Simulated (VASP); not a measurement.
Runs of VASP 6.6.1 on LuSb. The structure is cubic, space group Fm-3m (No. 225). The conventional cell has a = 6.099 Å, b = 6.099 Å, c = 6.099 Å, α = 90.00°, β = 90.00°, γ = 90.00°. Lu (site symmetry m-3m) is surrounded by 6 Sb at 3.05 Å. Around Sb (site symmetry m-3m) lie 6 Lu at 3.05 Å. The cell was built by a generator and needn't be a form met in nature.

| task | level | cell | k mesh | cutoff (eV) | gap on the mesh (eV) | pressure (GPa) | relaxed volume (Å³/atom) |
| --- | --- | --- | --- | --- | --- | --- | --- |
| relaxation of cell and atoms | r2SCAN | relaxed | 6 × 6 × 6 | 600 | none | 0.0 | (a) |
| single point | r2SCAN | Fm-3m, 28.08 Å³/atom | 6 × 6 × 6 | 520 | none | 0.4 | - |
| single point | r2SCAN | Fm-3m, 28.08 Å³/atom | 8 × 8 × 8 | 520 | none | 0.3 | - |
| single point | PBE | Fm-3m, 28.08 Å³/atom | 8 × 8 × 8 | 520 | none | 0.8 | - |
| single point | PBE | Fm-3m, 28.36 Å³/atom | 6 × 6 × 6 | 520 | none | (b) | - |
| relaxation of cell and atoms | PBE | relaxed | 6 × 6 × 6 | 600 | none | 0.0 | 28.45 |

Alike in all rows: potentials or basis VASP PAW PBE potentials, release 64 (Lu, Sb); no spin polarisation; smearing fermi-dirac 0.02 eV.

**Question.** Fill in the values left out.

**Answer.** (a) 28.23; (b) 0.2.

Caveats: the PAW data sets were made with another functional, which shifts forces and pressure a little (some runs); the volume moved by over 15 % at a fixed basis, so the end points are rough (some runs).

A k mesh can miss the band edges, and the runs leave out spin-orbit coupling on Lu, Sb.

A gap of «none» marks a metal or a gap under the smearing width.

Wall time of the runs with 2 atoms in the input: PBE single point (2 runs), 8.2 to 12 s each; r2SCAN single point (2 runs), 26 to 57 s each; r2SCAN cell relaxation, 2.4 min; PBE cell relaxation, 2.7 min. They ran on one MPI rank of Intel Xeon 6975P-C (Granite Rapids). Launch command: `mpirun -np 1 vasp_std > vasp.out`. The times give a sense of scale, and aren't a controlled comparison. The hosts were shared with other jobs, which can slow a run.
